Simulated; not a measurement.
**N on Pb(111): change of the work function**

Wanted: Δφ(θ) for N/Pb(111), starting from the hcp site.

Method: plane-wave DFT, PBE, built-in PAW.

This is a report of a sequence of runs, with most program output left out.

### 1. The starting structure

The cell holds 4 atoms: 4 Pb. Its edges and angles: a = 3.500 Å, b = 3.500 Å, c = 26.574 Å, α = 90.0°, β = 90.0°, γ = 60.0°. Vacuum lies along c.

### 2. The clean slab

The bare slab comes first, as the zero from which every change is counted. The two lowest layers are held at bulk places and the upper ones relax. The dipole correction removes the false field that a one-sided slab makes across the periodic vacuum, so each face gets a flat vacuum level of its own.

Contents of input.yaml:

```yaml
crystal:
  lattice:
    - [3.5001785669, 0.0, 0.0]
    - [1.7500892834, 3.0312435567, 0.0]
    - [0.0, 0.0, 26.5736514975]
  atoms:
    - { symbol: Pb, position: [0.0, 0.0, 0.3386813438] }
    - { symbol: Pb, position: [0.3333333333, 0.3333333333, 0.4462271146] }
    - { symbol: Pb, position: [0.6666666667, 0.6666666667, 0.5537728854] }
    - { symbol: Pb, position: [0.0, 0.0, 0.6613186562] }
kpoints:
  mp_grid: { grid: [10, 10, 1] }
hamiltonian:
  xc: pbe
scf:
  occupations: { method: fermi_dirac, width: 0.1 }
  convergence: { dr2_threshold: 1.0e-08 }
efield:
  axis: 3
  dipole_correction: true
  ramp_position: 0.97
  ramp_width: 0.06
relax:
  f_tol: 0.02
  max_steps: 60
  constraints: [{ sites: [0, 1] }]
output:
  write_potential: true
  write_density: true
  volumetric_format: npy
```

Launch:

```console
dft run input.yaml --threads 4 --pin off --max-ram 6144MiB --backend cpu --events-out ev --progress --plain --runs-dir out
```

The job ended after 25 s (4 threads of Arm Neoverse N1, shared host; peak memory 0.57 GiB; 59 s of CPU time).

The steps of the relaxation:

```
step  energy less that of the first step (eV)  largest force component (eV/Å)
   1                                   0.0000                          0.2121
   2                                  -0.0124                          0.0483
   3                                  -0.0130                          0.0023
```

Forces are held to the 6 operations that the run works with; a distortion that breaks them can't arise in this run.

The atoms that moved most (Å):

```
atom     dx     dy     dz  length
 Pb3  0.000  0.000  0.152   0.152
 Pb4  0.000  0.000  0.109   0.109
```

The relaxed structure:

```cif
data_structure
_symmetry_space_group_name_H-M 'P 1'
_symmetry_Int_Tables_number 1
_cell_length_a 3.5002
_cell_length_b 3.5002
_cell_length_c 26.5737
_cell_angle_alpha 90.000
_cell_angle_beta 90.000
_cell_angle_gamma 60.000
_cell_volume 281.94
loop_
_atom_site_label
_atom_site_type_symbol
_atom_site_fract_x
_atom_site_fract_y
_atom_site_fract_z
_atom_site_occupancy
Pb1 Pb 0.00000 0.00000 0.33868 1
Pb2 Pb 0.33333 0.33333 0.44623 1
Pb3 Pb 0.66667 0.66667 0.55948 1
Pb4 Pb 0.00000 0.00000 0.66540 1
```

Numbers from this step:

* energy at zero smearing: -47625.3114 eV
* work function, upper face: 3.748 eV
* dipole along the normal: -3.20e-4 e·Å

Running mean over 2.858 Å of the planar mean; the ramp of the sawtooth is left out. The electron's electrostatic potential energy less the Fermi level by z:

z (Å), electron's electrostatic potential energy less the Fermi level (eV) and a bar from the least value:
```
      3.5       3.74 ##############################
      4.0       3.74 ##############################
      4.5       3.74 ##############################
      5.0       3.73 ##############################
      5.5       3.70 ##############################
      6.0       3.59 #############################
      6.5       3.24 ############################
      7.0       1.92 ########################
      7.5      -0.57 ################
      8.0      -3.19 ########
      8.5      -4.90 ###
      9.0      -5.37 #
      9.5      -5.45 #
     10.0      -5.47 #
     10.5      -5.49 #
     11.0      -5.49 #
     11.5      -5.48 #
     12.0      -5.42 #
     12.5      -5.17 ##
     13.0      -4.76 ###
     13.5      -4.71 ###
     14.0      -4.95 ##
     14.5      -5.36 #
     15.0      -5.49 #
     15.5      -5.61 
     16.0      -5.71 
     16.5      -5.71 
     17.0      -5.60 
     17.5      -5.45 #
     18.0      -5.16 ##
     18.5      -3.98 #####
     19.0      -1.54 #############
     19.5       1.10 ######################
     20.0       2.93 ###########################
     20.5       3.51 #############################
     21.0       3.68 ##############################
     21.5       3.73 ##############################
     22.0       3.74 ##############################
     22.5       3.75 ##############################
     23.0       3.75 ##############################
```

The relaxation took 3 steps and lowered the energy by 0.013 eV; the largest force on the free atoms ends at 0.0023 eV/Å.

The work function of the upper face is 3.75 eV.

### 3. The covered slab, k-mesh 5×5×1, coverage 0.25 ML

System of this step: Pb16N (N/Pb(111)). The cell holds 17 atoms: 16 Pb and 1 N. Its edges and angles: a = 7.000 Å, b = 7.000 Å, c = 27.473 Å, α = 90.0°, β = 90.0°, γ = 60.0°. Vacuum lies along c.

The clean slab as it ended is repeated in the plane and the adsorbate is set on one face; the cell's size fixes the coverage, and the k-mesh shrinks with it to keep the sampling density about even. Adsorbate and upper layers relax, since the dipole depends on the height.

Contents of input.yaml:

```yaml
crystal:
  lattice:
    - [7.0003571338, 1.0e-10, 0.0]
    - [3.5001785668, 6.0624871134, 0.0]
    - [0.0, 0.0, 27.4728205985]
  atoms:
    - { symbol: Pb, position: [0.0, 0.0, 0.3275965046] }
    - { symbol: Pb, position: [0.1666666667, 0.1666666667, 0.4316223662] }
    - { symbol: Pb, position: [0.3333333333, 0.3333333333, 0.5411646506] }
    - { symbol: Pb, position: [0.0, 0.0, 0.6436236228] }
    - { symbol: Pb, position: [0.0, 0.5, 0.3275965046] }
    - { symbol: Pb, position: [0.1666666667, 0.6666666667, 0.4316223662] }
    - { symbol: Pb, position: [0.3333333333, 0.8333333333, 0.5411646506] }
    - { symbol: Pb, position: [0.0, 0.5, 0.6436236228] }
    - { symbol: Pb, position: [0.5, 0.0, 0.3275965046] }
    - { symbol: Pb, position: [0.6666666667, 0.1666666667, 0.4316223662] }
    - { symbol: Pb, position: [0.8333333333, 0.3333333333, 0.5411646506] }
    - { symbol: Pb, position: [0.5, 0.0, 0.6436236228] }
    - { symbol: Pb, position: [0.5, 0.5, 0.3275965046] }
    - { symbol: Pb, position: [0.6666666667, 0.6666666667, 0.4316223662] }
    - { symbol: Pb, position: [0.8333333333, 0.8333333333, 0.5411646506] }
    - { symbol: Pb, position: [0.5, 0.5, 0.6436236228] }
    - { symbol: "N", position: [0.3333333333, 0.3333333333, 0.6724034954] }
kpoints:
  mp_grid: { grid: [5, 5, 1] }
hamiltonian:
  xc: pbe
scf:
  occupations: { method: fermi_dirac, width: 0.1 }
  convergence: { dr2_threshold: 1.0e-08 }
efield:
  axis: 3
  dipole_correction: true
  ramp_position: 0.97
  ramp_width: 0.06
relax:
  f_tol: 0.02
  max_steps: 60
  constraints: [{ sites: [0, 1, 4, 5, 8, 9, 12, 13] }]
output:
  bader: true
  dos: { projected: true, e_range: [-8, 4] }
  write_potential: true
  write_density: true
  volumetric_format: npy
  elf: true
```

It took 7.1 min on 4 threads; peak memory 3.4 GiB.

This run has no spin polarisation although its electron count is odd.

Step by step:

```
step  energy less that of the first step (eV)  largest force component (eV/Å)
   1                                   0.0000                          0.7099
   2                                  -0.1605                          0.4989
   3                                  -0.2078                          0.1264
   4                                  -0.2104                          0.1385
   5                                  -0.2169                          0.0525
   6                                  -0.2174                          0.0065
```

The run keeps the 6 symmetry operations that it works with, so distortions that break them were not tested.

The atoms that moved most (Å):

```
atom      dx      dy      dz  length
 N17   0.000   0.000   0.271   0.271
Pb16   0.023   0.013   0.207   0.209
Pb12   0.000  -0.026   0.207   0.209
 Pb8  -0.023   0.013   0.207   0.209
 Pb3   0.000   0.000  -0.205   0.205
Pb15   0.027   0.015   0.011   0.033
 Pb7  -0.027   0.015   0.011   0.033
Pb11   0.000  -0.031   0.011   0.033
```

The relaxed structure:

```xyz
17
Lattice="7.0004 0.0000 0.0000 3.5002 6.0625 0.0000 0.0000 0.0000 27.4728" Properties=species:S:1:pos:R:3
Pb    0.0000    0.0000    9.0000
Pb    1.7501    1.0104   11.8579
Pb    3.5002    2.0208   14.6628
Pb    0.0000    0.0000   17.6565
Pb    1.7501    3.0312    9.0000
Pb    3.5002    4.0417   11.8579
Pb    5.2235    5.0675   14.8784
Pb    1.7273    3.0444   17.8893
Pb    3.5002    0.0000    9.0000
Pb    5.2503    1.0104   11.8579
Pb    7.0004    1.9899   14.8784
Pb    3.5002   -0.0263   17.8893
Pb    5.2503    3.0312    9.0000
Pb    7.0004    4.0417   11.8579
Pb    8.7772    5.0675   14.8784
Pb    5.2730    3.0444   17.8893
N     3.5002    2.0208   18.7443
```

Numbers from this step:

* energy at zero smearing: -190883.1563 eV
* work function, upper face: 4.199 eV
* work function, lower face: 3.818 eV
* dipole along the normal: -0.08927 e·Å
* step between the vacuum levels: 0.3806 eV

Running mean over 2.858 Å of the planar mean; the ramp of the sawtooth is left out. Electron's electrostatic potential energy less the Fermi level against z:

```
z (Å)  electron's electrostatic potential energy less the Fermi level (eV)
  3.5                                                                 3.82
  4.0                                                                 3.82
  4.5                                                                 3.81
  5.0                                                                 3.80
  5.5                                                                 3.77
  6.0                                                                 3.66
  6.5                                                                 3.30
  7.0                                                                 1.99
  7.5                                                               -0.517
  8.0                                                                -3.15
  8.5                                                                -4.86
  9.0                                                                -5.34
  9.5                                                                -5.43
 10.0                                                                -5.45
 10.5                                                                -5.46
 11.0                                                                -5.46
 11.5                                                                -5.44
 12.0                                                                -5.40
 12.5                                                                -5.24
 13.0                                                                -4.95
 13.5                                                                -4.91
 14.0                                                                -5.08
 14.5                                                                -5.38
 15.0                                                                -5.40
 15.5                                                                -5.15
 16.0                                                                -4.77
 16.5                                                                -4.70
 17.0                                                                -5.02
 17.5                                                                -5.63
 18.0                                                                -5.67
 18.5                                                                -4.84
 19.0                                                                -2.65
 19.5                                                               0.0757
 20.0                                                                 2.48
 20.5                                                                 3.71
 21.0                                                                 4.08
 21.5                                                                 4.17
 22.0                                                                 4.19
 22.5                                                                 4.20
 23.0                                                                 4.20
 23.5                                                                 4.20
 24.0                                                                 4.20
```

The density of states has structure finer than the step of the table below, so its rows give means over 0.25 eV, whole bins alone (the curve runs from -8 to 1.98 eV). Peaks (eV: height): -7.940: 29.8, -7.340: 32.0, -3.280: 24.8, -1.860: 24.8, -0.540: 31.8, 1.170: 27.0, 1.860: 33.9.

Density of states against energy, zero at the Fermi level; means over each step:

```
energy (eV)  density of states (states/eV a cell)
      -7.75                                  6.68
      -7.50                                  10.5
      -7.25                                  10.6
      -7.00                                  9.06
      -6.75                                  11.4
      -6.50                                  3.76
      -6.25                                     0
      -6.00                                     0
      -5.75                                     0
      -5.50                                     0
      -5.25                                     0
      -5.00                                     0
      -4.75                                     0
      -4.50                                     0
      -4.25                                     0
      -4.00                                     0
      -3.75                                 0.103
      -3.50                                  2.25
      -3.25                                  11.5
      -3.00                                  5.66
      -2.75                                  7.79
      -2.50                                  13.3
      -2.25                                  13.5
      -2.00                                  12.1
      -1.75                                  11.8
      -1.50                                  10.3
      -1.25                                  8.40
      -1.00                                  7.95
      -0.75                                  11.0
      -0.50                                  9.26
      -0.25                                  10.2
       0.00                                  8.66
       0.25                                  6.99
       0.50                                  6.70
       0.75                                  9.35
       1.00                                  12.2
       1.25                                  15.2
       1.50                                  11.9
       1.75                                  14.5
```

Projected DOS per atom over height of the atomic layer and energy from the Fermi level. Layers: Pb4 Pb4 Pb4 Pb4 N from below.

Ten even steps from '_' (0.00 states/eV) to '@' (1.65 states/eV), each cell a mean:
```
++======..
++======::
==::--==::
--::::::..
==----::..
--::----==
::::::==++
==----::--
====--::%%
==++++--%%
::::--::++
....::--@@
__________
__________
__________
__________
__________
__________
______....
====----::
======--..
----::==::
```
Columns: height of the atomic layer (Å) from 9 to 18.7 (not evenly spaced); rows upwards: energy from the Fermi level (eV) from -7.96 to 1.95.

Valence density in the ca plane at fractional y = 0.328, with atoms of Pb and N within 0.2 Å of it. It is the smooth field of the valence electrons, not physical close to the nuclei.

Ten steps, logarithmic in the rise over the least value, from '0' (0.00 × 1e0 e/Å³) to '9' (9.06 × 1e0 e/Å³), each cell a mean:
```
11122221112455432112222100000000000000000000
11111111124688742111111100000000000000000000
00111111124799853111111100000000000000000000
00111111124799853111111100000000000000000000
11112211123577642111111100000000000000000000
11123321112344421112222110000000000000000000
11234432111222211112333210000000000000000000
11234432111111111112343210000000000000000000
11234432111222111112333211000000000000000000
11223322122343211112233331100000000000000000
11112211124676421111234553100000000000000000
11111111236898632111246775210000000000000000
00111111236899742111247775310000000000000000
11111111235788631111246764200000000000000000
11122221124565421111234543100000000000000000
11233322112333211112233321000000000000000000
11234432111122111112333210000000000000000000
11234432111111111112343210000000000000000000
11233332111233211112333210000000000000000000
```
Columns run along c (16.0 Å, from fractional 0.38 to 0.96 of the cell), rows up along a (7.0 Å). Atoms in or near the plane, at fractional coordinates: Pb at (0.53, 0.33), Pb at (0.54, 0.84), N at (0.68, 0.33).

ELF in the ca plane at fractional y = 0.328, with atoms of Pb and N within 0.2 Å of it. It is the smooth field of the valence electrons, not physical close to the nuclei.

Values, 10 rows by 16 columns, each cell a mean:
```
0.18 0.27 0.24 0.28 0.33 0.35 0.23 0.28 0.26 0.09 0.01 0.00 0.00 0.00 0.00 0.00
0.12 0.17 0.19 0.33 0.11 0.27 0.23 0.19 0.17 0.07 0.01 0.00 0.00 0.00 0.00 0.00
0.18 0.27 0.25 0.28 0.33 0.35 0.23 0.28 0.26 0.09 0.01 0.00 0.00 0.00 0.00 0.00
0.25 0.37 0.34 0.20 0.29 0.25 0.24 0.35 0.30 0.10 0.01 0.00 0.00 0.00 0.00 0.00
0.26 0.36 0.34 0.22 0.29 0.24 0.19 0.29 0.26 0.16 0.04 0.00 0.00 0.00 0.00 0.00
0.18 0.26 0.26 0.32 0.31 0.36 0.14 0.31 0.69 0.62 0.17 0.02 0.00 0.00 0.00 0.00
0.13 0.16 0.23 0.34 0.06 0.34 0.15 0.47 0.52 0.77 0.26 0.02 0.00 0.00 0.00 0.00
0.18 0.26 0.26 0.32 0.31 0.36 0.14 0.31 0.68 0.62 0.17 0.02 0.00 0.00 0.00 0.00
0.26 0.36 0.33 0.22 0.29 0.24 0.19 0.28 0.26 0.17 0.04 0.00 0.00 0.00 0.00 0.00
0.26 0.37 0.34 0.20 0.28 0.25 0.24 0.35 0.30 0.10 0.01 0.00 0.00 0.00 0.00 0.00
```
Columns run along c (16.0 Å, from fractional 0.38 to 0.96 of the cell), rows up along a (7.0 Å). Atoms in or near the plane, at fractional coordinates: Pb at (0.53, 0.33), Pb at (0.54, 0.84), N at (0.68, 0.33).

Electrostatic potential energy in the ca plane at fractional y = 0.328, with atoms of Pb and N within 0.2 Å of it. With pseudopotentials it is smooth inside the atoms' cores, unlike the true potential.

Ten even steps from '0' (-36 eV) to '9' (7 eV), each cell a mean:
```
99988889998521478998888999999999999999999999
99999999986000048999999999999999999999999999
99999999984022027999999999999999999999999999
99999999984012027999999999999999999999999999
99998899986200158999989999999999999999999999
99887789998644588998888899999999999999999999
99876678999888899998767899999999999999999999
98864478999999999987656899999999999999999999
99875578999888999988767899999999999999999999
99887788988656789998888899999999999999999999
99998899984000479999987579999999999999999999
99999999861010068999982007999999999999999999
99999999860031058999971005999999999999999999
99999999872000168999984128999999999999999999
99988889986212589999888789999999999999999999
99877788998767899998878899999999999999999999
99865578999888999988667899999999999999999999
99864478999988999987656899999999999999999999
99876678999877889998777899999999999999999999
```
Columns run along c (16.0 Å, from fractional 0.38 to 0.96 of the cell; values clipped at the 3rd and 97th percentile), rows up along a (7.0 Å). Atoms in or near the plane, at fractional coordinates: Pb at (0.53, 0.33), Pb at (0.54, 0.84), N at (0.68, 0.33).

The relaxation took 6 steps and lowered the energy by 0.22 eV; the largest force on the free atoms ends at 0.0065 eV/Å.

By hand: a sheet of dipoles makes a step −p/(ε₀A) in the electron's potential. With e/ε₀ = 180.95 V·Å, p = -0.08927 e·Å and A = 42.44 Å², that is −180.95 × (-0.08927) / 42.44 = +0.381 eV, and the two vacuum levels of the run differ by +0.381 eV.

The covered face has 4.20 eV, +0.45 eV against the clean one; the bare back face has moved by +0.08 eV, a measure of how thin the slab is.

(Part 1 of 3 ends here.)

[Logs are printed without paths, hosts, clocks, repeated set-up lines and the standing remarks that a program may print on its own settings, such as how far it seeks lower states.]

[Hosts, paths, dates, database ids (printed as entryN), source tags and the programs' standing remarks are cut or masked in the printed files.]

[Maps of the electrostatic potential energy from the program leave out the sawtooth potential of an applied field or a dipole correction, so their vacuum need not be flat; planar profiles and work functions include it.]

[The density of states shown here was stored with 400 of the rows of the run's finer table, so its peaks can read low, often by over a quarter, or be missed, and its means over a window can be off by a tenth or more.]
